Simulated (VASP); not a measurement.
# A VASP 6.6.1 single-point calculation on GeSe

INCAR

```
ISMEAR = -1
AMIX = 0.1
ENCUT = 520
PREC = Accurate
IMIX = 1
LCHARG = .FALSE.
LREAL = .FALSE.
NSW = 0
NELM = 120
LASPH = .TRUE.
IBRION = -1
ISIF = 2
SIGMA = 0.02
METAGGA = MBJ
LWAVE = .FALSE.
EDIFF = 1E-7
NBANDS = 17
```

KPOINTS

```
KPOINTS created by Atomic Simulation Environment
0
Gamma
8 8 8
0 0 0
```

POSCAR

```
Ge Se
 1.0000000000000000
     0.0000000000000000    2.8389994711000002    2.8389994711000002
     2.8389994711000002    0.0000000000000000    2.8389994711000002
     2.8389994711000002    2.8389994711000002    0.0000000000000000
 Ge  Se
   1   1
Cartesian
  0.0000000000000000  0.0000000000000000  0.0000000000000000
  2.8389994711000002  2.8389994711000002  2.8389994711000002
```

The recommended PBE PAW datasets give the neutral cell 20 valence electrons.

Command

```
mpirun -np 1 vasp_std
```

**Question.** Predict the outcome of this run.

**Answer.** It didn't converge.

OSZICAR

```
N       E                     dE             d eps       ncg     rms          rms(c)
DAV:   1     0.351304339654E+03    0.35130E+03   -0.10211E+04  1122   0.233E+03
DAV:   2     0.245843559729E+03   -0.10546E+03   -0.10132E+03  1098   0.442E+02
DAV:   3     0.232783134031E+03   -0.13060E+02   -0.12941E+02  1199   0.954E+01
DAV:   4     0.232480096580E+03   -0.30304E+00   -0.30287E+00  1207   0.147E+01
DAV:   5     0.232476104165E+03   -0.39924E-02   -0.39922E-02  1216   0.200E+00    0.774E+00
DAV:   6     0.232827785962E+03    0.35168E+00   -0.34836E+00  1220   0.194E+01    0.741E+00
DAV:   7     0.233087680953E+03    0.25989E+00   -0.27811E-01  1036   0.353E+00    0.652E+00
DAV:   8     0.233187690748E+03    0.10001E+00   -0.23339E-02  1294   0.117E+00    0.608E+00
DAV:   9     0.233304653558E+03    0.11696E+00   -0.32623E-03  1245   0.612E-01    0.561E+00
DAV:  10     0.233411723091E+03    0.10707E+00   -0.31260E-03  1201   0.514E-01    0.517E+00
...
DAV: 112     0.234407245726E+03    0.13946E-04   -0.51727E-12   508   0.330E-05    0.654E-04
DAV: 113     0.234407258495E+03    0.12769E-04   -0.26250E-12   508   0.300E-05    0.597E-04
DAV: 114     0.234407270187E+03    0.11691E-04   -0.23586E-12   508   0.273E-05    0.546E-04
DAV: 115     0.234407280888E+03    0.10702E-04   -0.14556E-12   508   0.249E-05    0.498E-04
DAV: 116     0.234407290683E+03    0.97953E-05    0.32998E-12   508   0.226E-05    0.455E-04
DAV: 117     0.234407299645E+03    0.89618E-05    0.23813E-12   508   0.206E-05    0.416E-04
DAV: 118     0.234407307846E+03    0.82002E-05    0.43958E-12   508   0.187E-05    0.380E-04
DAV: 119     0.234407315346E+03    0.75006E-05    0.44254E-12   508   0.170E-05    0.347E-04
DAV: 120     0.234407322206E+03    0.68603E-05    0.43035E-12   508   0.155E-05
   1 F= 0.23440732E+03 E0= 0.23440733E+03  d E =-.598508E-05
```

Standard output (part)

```
POSCAR found type information on POSCAR GeSe
 POSCAR found :  2 types and       2 ions
 LDA part: xc-table for (None), standard interpolation
 POSCAR, INCAR and KPOINTS ok, starting setup
 WAVECAR not read
 entering main loop
|     The electronic self-consistency was not achieved in the given           |
|     number of steps (NELM). The forces and other quantities evaluated       |
|     might not be reliable so examine the results carefully. If you find     |
|     spurious results, we suggest increasing NELM, if you were close to      |
|     convergence or switching to a different ALGO or adjusting the           |
|     density mixing parameters otherwise.                                    |
```

Time and hardware: the VASP run behind this (2 atoms in its input) lasted 3.2 min of wall time on one MPI rank of Intel Xeon Platinum 8488C. The host was shared with other jobs.
